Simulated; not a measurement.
Computed with an electronic-structure code, DFT PBE, scalar-relativistic, plane waves, PAW. All cells share a 420 eV cutoff and Γ-centred k meshes spaced at most about 0.3 Å⁻¹ (about 0.25 or finer for metals, 2π included). Collinear spin in cells that started with moments and kept them past the coarse steps, no spin elsewhere.

Each of these unrelaxed guesses is relaxed in cell and atoms within its symmetry. A guess keeps its type if space group and coordination stay and the shape of the cell changes little (axis ratios within about 15 %, angles within 6°); the volume may change.

1. Ir2Ru

```cif
data_structure
_symmetry_space_group_name_H-M 'P6_3/mmc'
_symmetry_Int_Tables_number 194
_cell_length_a 2.7350
_cell_length_b 2.7350
_cell_length_c 12.9062
_cell_angle_alpha 90.000
_cell_angle_beta 90.000
_cell_angle_gamma 120.000
_cell_volume 83.61
loop_
_atom_site_label
_atom_site_type_symbol
_atom_site_symmetry_multiplicity
_atom_site_Wyckoff_symbol
_atom_site_fract_x
_atom_site_fract_y
_atom_site_fract_z
_atom_site_occupancy
Ru1 Ru 2 c 0.33333 0.66667 0.25000 1
Ir1 Ir 4 f 0.33333 0.66667 0.91667 1
```

2. TaF3 (collinear spin from parallel moments)

```cif
data_structure
_symmetry_space_group_name_H-M 'P-1'
_symmetry_Int_Tables_number 2
_cell_length_a 3.1033
_cell_length_b 3.7975
_cell_length_c 5.8121
_cell_angle_alpha 73.960
_cell_angle_beta 79.287
_cell_angle_gamma 77.759
_cell_volume 63.74
loop_
_atom_site_label
_atom_site_type_symbol
_atom_site_symmetry_multiplicity
_atom_site_Wyckoff_symbol
_atom_site_fract_x
_atom_site_fract_y
_atom_site_fract_z
_atom_site_occupancy
Ta1 Ta 1 f 0.50000 0.00000 0.50000 1
F1 F 1 g 0.00000 0.50000 0.50000 1
F2 F 1 d 0.50000 0.00000 0.00000 1
F3 F 1 h 0.50000 0.50000 0.50000 1
```

3. Rb4SrSn

```cif
data_structure
_symmetry_space_group_name_H-M 'P6/mmm'
_symmetry_Int_Tables_number 191
_cell_length_a 4.7009
_cell_length_b 4.7009
_cell_length_c 10.2226
_cell_angle_alpha 90.000
_cell_angle_beta 90.000
_cell_angle_gamma 120.000
_cell_volume 195.64
loop_
_atom_site_label
_atom_site_type_symbol
_atom_site_symmetry_multiplicity
_atom_site_Wyckoff_symbol
_atom_site_fract_x
_atom_site_fract_y
_atom_site_fract_z
_atom_site_occupancy
Rb1 Rb 4 h 0.33333 0.66667 0.73775 1
Sr1 Sr 1 b 0.00000 0.00000 0.50000 1
Sn1 Sn 1 a 0.00000 0.00000 0.00000 1
```

Question: Which guesses survive the relaxation?

Answer: Guess 1 keeps its type.

| guess | kept | start group | end group | V start (Å³/atom) | V end | b/a and c/a, end over start | nearest neighbours start | nearest neighbours end |
| --- | --- | --- | --- | --- | --- | --- | --- | --- |
| 1 | yes | P6_3/mmc | P6_3/mmc | 13.9 | 14.3 | 1.00, 1.02 | Ir 12, Ru 12 | Ir 12, Ru 12 |
| 2 | no | P-1 | R-3m | 15.9 | 17.8 | - | F 2/8, Ta 4 | F 2, Ta 6 |
| 3 | no | P6/mmm | P6/mmm | 32.6 | 55.3 | 1.00, 0.51 | Rb 3, Sn 12, Sr 12 | Rb 4, Sn 14, Sr 2 |

Neighbours count within 15 % of an atom's shortest distance; end groups are read at 0.02 Å (0.05 Å in metals).

Spin–orbit coupling, which can matter for Ir and Ta, is left out. Another magnetic order may lie lower. Cells relaxed within their symmetry can be saddle points.

In counts of neighbours, a slash parts the counts of unlike sites.

Cost: 3 of the runs behind this (PBE cell relaxation; inputs of 4 to 6 atoms) took 78 to 92 s of wall time each, on one thread of Arm Neoverse V2 or Intel Xeon 6975P-C (Granite Rapids). Launch command: `dft run input.yaml --threads 1 --pin off --max-ram 2560MiB --backend cpu --events-out ev --progress --plain --runs-dir out`. The hosts were shared with other jobs. The program was a development build.
